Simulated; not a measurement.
TiGe2 at a changed volume — ⁴⁷Ti nuclear quadrupole resonance

Cell: an entry of the Crystallography Open Database (COD), relaxed with PBE at fixed cell and then changed (volume scaled by 1.06, ions relaxed).

Space group Fddd:1 (No. 70); a = 5.1287, b = 8.7626, c = 9.0378 Å.

```
site  Wyckoff  site symmetry       x       y       z
  Ti       8a            222  0.0000  0.0000  0.0000
  Ge      16g            ..2  0.5000  0.5000  0.6707
```

One atom of each set is listed; the run and its k-mesh use a cell of 6 atoms with edges of 6.29, 5.20, 5.08 Å.

All values are calculated (DFT, PBE, plane waves and PAW, scalar-relativistic, 420 eV cutoff, Γ-centred 12×12×12 k-points, Fermi–Dirac smearing 0.05 eV), not measured.

⁴⁷Ti: I = 5/2, Q = 302.0 mb (year-2017 value). Static lattice, zero field.

Problem. At which frequencies do the ⁴⁷Ti NQR lines lie?

Solution. For I = 5/2 and η = 0 the lines are 3|C_Q|/20 and twice that; η pulls their ratio below 2.

```csv
site,atoms,V_zz (10²¹ V/m²),C_Q (MHz),η,line frequencies (MHz)
Ti,2,-3.20,-23.4,0.67,"4.91, 6.53"
```

Problem. And for ⁴⁹Ti (I = 7/2, Q = 247.0 mb) on Ti?

Solution. C_Q scales with Q to -19.1 MHz, with lines at 2.48, 2.73, 3.90, 5.21 MHz.

With no gap above 0.1 eV, as in a metal, the gradients converge slowly in k; expect changes of a tenth or more on a denser mesh.

The relaxation (2 steps) took 2.6 min of wall time (2.6 min of CPU time) and 1.5 GiB at its peak, on 1 thread of Intel Xeon Platinum 8488C (Sapphire Rapids) (x86_64; 16 cores open to the job, memory cap 3.0 GiB, no GPU), a shared host with a load of 0.4 a core.
